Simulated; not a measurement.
BiAs: from a guess to a relaxed structure

Theory: DFT PBE, scalar-relativistic, plane waves, PAW. Cutoff 420 eV, Gaussian smearing, Γ-centred meshes. Cell and atoms relax first on a coarse mesh, the cell is then made exact in the group found at 0.06 to 0.08 Å, and last on a converged mesh; the steps can't lower the symmetry of their start. No spin polarisation.

A trial structure of BiAs was built thus: species swapped into a database cell of FeGe (P2_13, No. 198), with As on the Fe sites and Bi on the Ge sites. Its size is a rough estimate.

```
Bi As
1.0
     5.69757    0.00000    0.00000
     0.00000    5.69757    0.00000
     0.00000    0.00000    5.69757
Bi As
4 4
Direct
  0.84200 0.84200 0.84200
  0.65800 0.15800 0.34200
  0.34200 0.65800 0.15800
  0.15800 0.34200 0.65800
  0.13500 0.13500 0.13500
  0.36500 0.86500 0.63500
  0.63500 0.36500 0.86500
  0.86500 0.63500 0.36500
```

The zero of energy is the elements' standard structures at the same level; no fitted shifts are applied.

**Question.** What does it relax into?

**Answer.** The symmetry stays P2_13 (No. 198). The volume per atom grows by 25.0 %, from 23.1 to 28.9 Å³. The shortest distance goes from 2.89 Å (Bi–As) to 2.87 Å (Bi–As). The end is written in a standard setting, so origin, axes and order of atoms can differ from the start's. Conventional cell: a = 6.138 Å. Around Bi lie 3 As at 2.87 Å and 3 As at 3.30 Å; As is surrounded by 3 Bi at 2.87 Å and 3 Bi at 3.30 Å.

```xyz
8
Lattice="6.1376 0.0000 0.0000 0.0000 6.1376 0.0000 0.0000 0.0000 6.1376" Properties=species:S:1:pos:R:3 pbc="T T T"
Bi    4.4102    4.4102    4.4102
Bi    4.7963    1.7275    1.3414
Bi    1.3414    4.7963    1.7275
Bi    1.7275    1.3414    4.7963
As    1.5108    1.5108    1.5108
As    1.5581    4.6269    4.5796
As    4.5796    1.5581    4.6269
As    4.6269    4.5796    1.5581
```

**Question.** How does it come out in energy, and is it a metal?

**Answer.** The formation energy is +0.016 eV/atom and the gap on the 6×6×6 mesh of the 8-atom cell is 0.34 eV.

The formation energy is too near zero to say whether this cell lies below the elements.

The last run used Gaussian smearing of 0.02 eV. These runs have no spin–orbit coupling, which can matter for Bi. Kohn–Sham gaps at this level usually fall short of measured ones. The missing spin–orbit coupling can work the other way here. The reference form of As is held partly by dispersion forces, which this level lacks. Small gaps are read on the mesh alone, and bands can cross between its points. With its atoms moved at random it went lower on a coarse mesh, which no converged run confirmed.

Run times: 3 of the runs behind this (PBE cell relaxation; inputs of 8 atoms) took 42 s to 4.8 min of wall time each, on one thread of Intel Xeon at 2.3 GHz. Launch command: `dft run input.yaml --threads 1 --pin off --max-ram 2560MiB --backend cpu --events-out ev --progress --plain --runs-dir out`. The hosts were shared, and the program was a development build.
